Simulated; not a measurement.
Computed with DFT PBE, scalar-relativistic, plane waves, PAW. Cutoff 420 eV, Γ-centred meshes of about 0.25 Å⁻¹ or finer for metals and 0.3 Å⁻¹ for insulators (2π included), Gaussian smearing. No spin polarisation.

Relaxed structures of SrZr5O, with energies over the first row. Coordination counts Sr or Zr atoms around O (for each partner element, those within 1.25 times its shortest distance or 1.15 times the sum of covalent radii, where it is the nearest in units of that sum or under 1.3).

```csv
#,form,sites,V (Å³/atom),coordination,ΔE (meV/atom)
1,P4/nmm,"Sr 2c; Zr 2c, 2c, 2c, 2c, 2c; O 2c",21.8,O 6,0
2,P4/mmm,"Sr 1a; Zr 2h, 2g, 1d; O 1c",22.0,O 6,51
```

A further structure, relaxed alike:

```
Sr Zr O
1.0
     2.55870   -4.54719    0.00000
     2.55870    4.54719    0.00000
     0.00000    0.00000    6.61222
Sr Zr O
1 5 1
Direct
  0.50000 0.50000 0.00000
  0.16144 0.83856 0.73912
  0.83856 0.16144 0.73912
  0.16144 0.83856 0.26088
  0.83856 0.16144 0.26088
  0.50000 0.50000 0.50000
  0.00000 0.00000 0.00000
```

Q: Place it among the others.

A: It is the highest, 122 meV/atom above row 1, with space group Cmmm (No. 65) and 22.0 Å³/atom. Counting Sr or Zr atoms around O, this cell and row 1 both have O 6. Sr is surrounded by 2 O at 2.56 Å and 14 Zr at 3.31–3.53 Å; Zr on a site of symmetry m is surrounded by 1 O at 2.27 Å, 4 Zr at 2.94–3.16 Å, 4 Zr at 3.35–3.46 Å and 3 Sr at 3.42–3.53 Å; Zr on a site of symmetry mmm has 2 Sr at 3.31 Å and 12 Zr at 3.35–3.46 Å; around O lie 4 Zr at 2.27 Å and 2 Sr at 2.56 Å.

Trial moments fell under 0.15 μB along the way in P4/nmm, P4/mmm and Cmmm; another start might hold them. With atoms moved at random, row 1 and row 2 came back. The further cell had no clear such test and can be a saddle point.

Wall-clock times with 7 to 14 atoms in the input, where recorded: PBE single point (3 runs), 41 s to 2.2 min each; PBE cell relaxation (3 runs), 2.6 to 21 min each. They ran on one thread of Intel Xeon at 2.5 GHz (Skylake/Cascade Lake). Launch command: `dft run input.yaml --threads 1 --pin off --max-ram 2560MiB --backend cpu --events-out ev --progress --plain --runs-dir out`. Each time covers all that its run computed. The hosts were shared with other jobs. The program was a development build.
